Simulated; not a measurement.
## Polymorphs of Sn3Te

The calculation used DFT PBE, scalar-relativistic, plane waves, PAW. Settings: cutoff 420 eV, Γ-centred meshes spaced at most about 0.3 Å⁻¹, and about 0.25 Å⁻¹ or finer for metals (2π included), Gaussian smearing. No spin polarisation.

Formation energies are uncorrected and refer to the elements' standard structures at the same level. The references include grey tin.

These are static total energies at zero pressure. The comparison covers the computed candidates alone. Spin–orbit coupling, which can matter for Te, is left out. The reference form of Te is held partly by dispersion forces, which this level lacks.

Invented guesses and database cells were relaxed alike, and ends that match in structure were merged. ΔE counts from the first row. Coordination counts Sn atoms around Te (those within 1.25 times the shortest such distance or 1.15 times the sum of covalent radii, 1.27 where that leaves under three; a plus sign parts nearer from farther groups; the shortest distance is added where it exceeds 1.18 times the sum of covalent radii). The ends were matched against large subsets of the Crystallography Open Database and the Materials Project, so a missing match doesn't prove that a structure is unreported.

| # | reached from | type and space group | atoms | Å³/atom | coordination | ΔE (meV/atom) | gap on mesh (eV) | in databases | checks |
| --- | --- | --- | --- | --- | --- | --- | --- | --- | --- |
| 1 | random cell | Im-3m (No. 229) | 4 | 30.6 | Te 6 | 0 | 0.00 | no match | no imaginary mode at Γ (other wave vectors untested) |
| 2 | Cu3Pd type (P4/mmm) | P4/mmm (No. 123) | 4 | 28.5 | Te 8+4 from 3.3 Å | 94 | 0.00 | no match | - |
| 3 | Dy3Mg type (P4/mmm) | P4/mmm (No. 123) | 4 | 28.2 | Te 8+2 from 3.3 Å | 118 | 0.00 | no match | - |
| 4 | a Materials Project cell | TiAl3 (D0_22), I4/mmm (No. 139) | 4 | 29.0 | Te 4+8 | 133 | 0.00 | Materials Project | - |
| 5 | SbPd3 type (Fm-3m) | BiF3 (D0_3), Fm-3m (No. 225) | 4 | 28.1 | Te 8+6 from 3.3 Å | 148 | 0.00 | no match | - |
| 6 | a Materials Project cell | Cu3Au (L1_2), Pm-3m (No. 221) | 4 | 29.0 | Te 12 from 3.4 Å | 160 | 0.00 | Materials Project | - |
| 7 | Ta3Sn type (Pm-3n) | A15, Pm-3n (No. 223) | 8 | 29.4 | Te 12 from 3.5 Å | 199 | 0.00 | no match | - |
| 8 | Na3As type (P6_3/mmc) | P6_3/mmc (No. 194) | 8 | 32.7 | Te 5+6 | 259 | 0.00 | no match | - |

The lowest: Space group Im-3m (No. 229), cubic, a = 6.257 Å. Sn is surrounded by 2 Te at 3.13 Å and 4 Sn at 3.13 Å; around Te lie 6 Sn at 3.13 Å. Its energy over the elements is −0.08 eV/atom. Whether it is stable depends on the other phases of the system, which aren't compared here. It is an invented cell; the lowest one relaxed from a database has the TiAl3 (D0_22) type, space group I4/mmm (No. 139) and lies 133 meV/atom higher.

```yaml
crystal:
  lattice:
    - [-3.12843, 3.12843, 3.12843]
    - [3.12843, -3.12843, 3.12843]
    - [3.12843, 3.12843, -3.12843]
  atoms:
    - { symbol: Sn, position: [0.00000, 0.50000, 0.50000] }
    - { symbol: Sn, position: [0.50000, 0.00000, 0.50000] }
    - { symbol: Sn, position: [0.50000, 0.50000, 0.00000] }
    - { symbol: Te, position: [0.00000, 0.00000, 0.00000] }
```

The second: Space group P4/mmm (No. 123), tetragonal, a = 5.412 Å, c = 3.895 Å. Around Sn on a site of symmetry mmm lie 4 Sn at 3.33 Å, 4 Te at 3.33 Å and 6 Sn at 3.83–3.90 Å; around Sn on a site of symmetry 4/mmm lie 8 Sn at 3.33 Å, 4 Te at 3.83 Å and 2 Sn at 3.90 Å; Te is surrounded by 8 Sn at 3.33 Å, 4 Sn at 3.83 Å and 2 Te at 3.90 Å. Counting Sn atoms around Te, the first has Te 6 and the second has Te 8+4 from 3.3 Å. Cells relaxed within their symmetry can be saddle points.

```cif
data_structure
_symmetry_space_group_name_H-M 'P4/mmm'
_symmetry_Int_Tables_number 123
_cell_length_a 5.4115
_cell_length_b 5.4115
_cell_length_c 3.8951
_cell_angle_alpha 90.000
_cell_angle_beta 90.000
_cell_angle_gamma 90.000
_cell_volume 114.07
loop_
_atom_site_label
_atom_site_type_symbol
_atom_site_symmetry_multiplicity
_atom_site_Wyckoff_symbol
_atom_site_fract_x
_atom_site_fract_y
_atom_site_fract_z
_atom_site_occupancy
Sn1 Sn 2 e 0.00000 0.50000 0.50000 1
Sn2 Sn 1 c 0.50000 0.50000 0.00000 1
Te1 Te 1 a 0.00000 0.00000 0.00000 1
```

Some candidate types were left out of the draw beforehand, so a known form may be missing.
